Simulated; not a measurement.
Two states of FeN

```
Fe N
1.0
     4.30129    2.15065    2.15065
     2.15065    4.30129    2.15065
     2.15065    2.15065    4.30129
Fe N
2 2
Cartesian
  0.0000 0.0000 0.0000
  4.3013 4.3013 4.3013
  2.1506 2.1506 2.1506
  6.4519 6.4519 6.4519
```

The numbers come from plane-wave PAW DFT: LDA, 420 eV, 7×7×7 Γ-centred k points, gaussian occupations (width 0.0492 eV). Nothing was relaxed.

State A: Fe1 up, Fe2 up (collinear spin). State B: Fe1 up, Fe2 down (collinear spin).

Question: Compare the two self-consistent states.

Answer: State A is lower by 63.1 meV an atom at zero smearing.

| state | free energy (meV/atom) | largest moment in a small sphere (μB) | net moment (μB/cell) | gap on mesh (eV) | pressure (GPa) | largest force (eV/Å) |
| --- | --- | --- | --- | --- | --- | --- |
| A | 0.0 | 2.74 | 6.17 | metal | -38.7 | 0.00 |
| B | 63.2 | 2.72 | 0.00 | metal | -37.0 | 0.00 |

Origin: a known structure type with other elements, at an estimated volume, so it need not be a known compound. Caveats: semilocal functionals often miss the gap of such magnets; the k mesh is coarse if the cell is a metal; atoms or cell far from equilibrium.

Time and hardware: of two timed runs behind this (inputs of 4 atoms), the shorter took 21 s of wall time and the longer 22 s, on one thread of AMD EPYC 9R45 (Zen 5). Launch command: `dft run input.yaml --threads 1 --pin off --max-ram 2560MiB --backend cpu --events-out ev --progress --plain --runs-dir out`. The hosts were shared, and the program was a development build.
